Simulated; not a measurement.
## Calculated with an electronic-structure code: CeAs, settings compared

The input file (plane waves):

```yaml
crystal:
  lattice:
    - [0.0, 2.951091, 2.951091]
    - [2.951091, 0.0, 2.951091]
    - [2.951091, 2.951091, 0.0]
  atoms:
    - { symbol: Ce, position: [0.0, 0.0, 0.0] }
    - { symbol: As, position: [0.5, 0.5, 0.5] }
  symmetry: { tolerance: 0.0003 }
kpoints:
  mp_grid: { grid: [5, 5, 5], shift: [0, 0, 0] }
magnetization:
  spin_polarized: false
scf:
  occupations: { method: gaussian, width: 0.0222 }
hamiltonian:
  pseudopotentials: { kind: paw }
  xc: pbe
basis:
  ecutwfc: 420
output:
  forces: true
  stress: true
  eigenvalues: true
  write_density: true
  write_potential: true
  elf: true
  volumetric_format: npy
relax:
  max_steps: 40
  cell: {}
```

Launch command:

```bash
dft run input.yaml --threads 1 --pin off --max-ram 2560MiB --backend cpu --events-out ev --progress --plain --runs-dir out
```

Origin of the cell: a known structure type with other elements, at an estimated volume, so it need not be a known compound.

Output of this run (shortened):

```
band count auto-derived: 24 (N_el = 27.0; filled up to band 14; 18 by the electrons, moments and atoms)
Pseudopotentials: kind: paw
Pseudopotential: Ce, paw, valence charge 12, recommended cutoff 420 eV (normal), Ce.paw
Pseudopotential: As, paw, valence charge 15, recommended cutoff 420 eV (normal), As.paw
Functional definition: PBE
  exchange = pbe_x(kappa = kappa, mu = beta*pi^2/3)
  correlation = pbe_c(beta = beta)
Crystal: 2 atoms, lattice volume = 51.402 Å³
Basis set: ecut = 420 eV, 965 PW (Γ), exchange–correlation on 60×60×60 points (8 copies of the dense FFT grid, shifted against one another)
Bands: 24, of which v1, the nominal top of the filled ones, is band 14 counted from 1 (13 counted from 0)
Symmetry: 48 space group operations
Space group: Fm-3m (ITA 225), of the structure as read, at distance tolerance 1.1e-3 Å
[… 5 lines left out …]
Initial density: superposition of atomic densities (neutral atoms: chi_scale 0, normalization atom), corrected by the library's trained network
Functional: x = pbe(κ = 0.804, μ = 0.219515), c = pbe(β = 0.066725)
SCF iter   1: F=—  HF=-11434.538847 eV  Δρ=7.55e-3  dr2=2.63e-2
SCF iter   2: F=—  HF=-11434.536815 eV  Δρ=3.42e-3  dr2=5.63e-3  defer=33
SCF iter   3: F=—  HF=-11434.536841 eV  Δρ=2.77e-4  dr2=2.18e-5  defer=33
SCF iter   4: F=—  HF=-11434.536871 eV  Δρ=1.35e-4  dr2=4.77e-6  defer=33
SCF iter   5: F=—  HF=-11434.536874 eV  Δρ=6.73e-5  dr2=1.23e-6  defer=33
SCF iter   6: F=—  HF=-11434.536873 eV  Δρ=1.29e-5  dr2=3.05e-8
SCF iter   7: F=-11434.536873 eV  HF=-11434.536873 eV  Δρ=2.38e-6  dr2=1.05e-9
relax step   1: F+E_penalty+E_count = -11434.536873 eV  Δ(F+E_penalty+E_count) = +0.000e0 eV  max|allowed force component| = 0.0 eV/Å  Δτ_max = 0.0000 Å  P = +1.778 GPa  Ω = 51.402 Å³  (7 SCF […]
relax step   2: F+E_penalty+E_count = -11434.535965 eV  Δ(F+E_penalty+E_count) = +9.083e-4 eV  max|allowed force component| = 0.0 eV/Å  Δτ_max = 0.0000 Å  P = -1.714 GPa  Ω = 53.938 Å³  energ […]
relax step   3: F+E_penalty+E_count = -11434.543334 eV  Δ(F+E_penalty+E_count) = -6.461e-3 eV  max|allowed force component| = 0.0 eV/Å  Δτ_max = 0.0000 Å  P = -0.026 GPa  Ω = 52.628 Å³  energ […]
relax step   4: F+E_penalty+E_count = -11434.543434 eV  Δ(F+E_penalty+E_count) = -9.986e-5 eV  max|allowed force component| = 0.0 eV/Å  Δτ_max = 0.0000 Å  P = -0.025 GPa  Ω = 52.628 Å³  stress off target by 2.46e-2 GPa […]
SCF 4 converged in 6 iterations: F = -11434.543434 eV  dr2 = 1.42e-13
basis re-selected at this cell: Δ(F+E_penalty+E_count) = -9.986e-5 eV, ΔP = +0.001 GPa vs the last step (what re-selecting the basis moved, of the pressure what is left beyond the Pulay corre […]
SCF converged after 6 iterations
Free energy (F): -11434.543434 eV
Harris-Foulkes:  -11434.543434 eV  (|F-HF|=1.82e-12)
Internal energy: -11434.539755 eV  (E = F + TS)
E sigma→0 (E₀):  -11434.541595 eV
Entropy (-TS):   -0.003679 eV (-1.839 meV/atom)
Fermi energy:    12.027062 eV
--- Per-component energies (eV) ---
  E_band       = -229.444496
  E_kinetic    = 477.904081
  E_local      = -2182.173928  (includes V_loc(G=0)·N_el)
  E_nonlocal   = -718.027449
  E_hartree    = 1126.557219
  E_xc         = -304.884100
  E_vxc        = -330.145758  (∫ρ·V_xc dr)
  E_paw        = -7311.487503  (= ΣΔE_a)
  E_vpaw       = 269.884117  (= ΣTr[D̂ρ^β])
  E_aug_tail   = 0.000009  (compensation charges beyond the density's cutoff)
  E_ewald      = -2522.428083
  E_smearing   = -0.003679  (= −TS)
  Σ components = -11434.543434   (vs F -11434.543434, Δ=0.00e0)
--- Forces (eV/Å), atoms counted from 1 ---
  atom   1  Ce     0.000000    -0.000000    -0.000000
  atom   2  As    -0.000000     0.000000     0.000000
  max |Σ_I F_I| component: 0.0 eV/Å
--- Stress (GPa, compression-positive) ---
       -0.024564      -0.000000      -0.000000
       -0.000000      -0.024564       0.000000
       -0.000000      -0.000000      -0.024564
  P = ⅓ Tr σ = -0.0246 GPa (-0.246 kbar)
--- Relaxed structure (3 steps of the walk, 2 accepted, 1 SCFs on fresh bases) ---
  F+E_penalty+E_count = -11434.543434 eV   max|allowed force component| = 0.0 eV/Å   (the final SCF, on the basis selected at the relaxed cell)
  cell:  # Å, volume = 52.6279 Å³
    - [0.0, 2.974372, 2.974372]
    - [2.974372, 0.0, 2.974372]
    - [2.974372, 2.974372, 0.0]
  atoms:
    - { symbol: Ce, position: [0.0, 0.0, 0.0] }
    - { symbol: As, position: [0.500000, 0.500000, 0.500000] }
```

The same input was run again with these changes:

1. `scf.n_extra_bands` default → 1; `hamiltonian.xc` pbe → pbesol
2. `hamiltonian.hubbard` default → { sites: [{ species: Ce, l: f, u_eff: 8.0 }], double_counting: amf }
3. `hamiltonian.xc` pbe → rpbe

```tsv
run	end	SCF iterations	volume (Å³/atom)	max force component (eV/Å)	moment (μB)	ΔE(σ→0) (meV/atom)
base	converged	28	26.31	0.000	–	0
1	converged	37	25.13	0.000	–	–
2	converged	47	27.02	0.000	–	–
3	converged	31	27.01	0.000	–	–
```

Energies are compared only where functional, datasets, charge and starting cell are the same.

Caveats of the base run: f shells without a U or exact exchange are poorly placed; no spin polarisation, so a magnetic state may lie lower; no spin-orbit coupling, though heavy elements are present; the k mesh is coarse if the cell is a metal; the relaxation held the start's symmetry, so the end may be a saddle point.

Run 3: forces of this functional can be a tenth off on datasets made under PBE.

The base run ran for 4.1 s of wall time on 1 CPU thread(s) of a shared host, from the program's own first density.
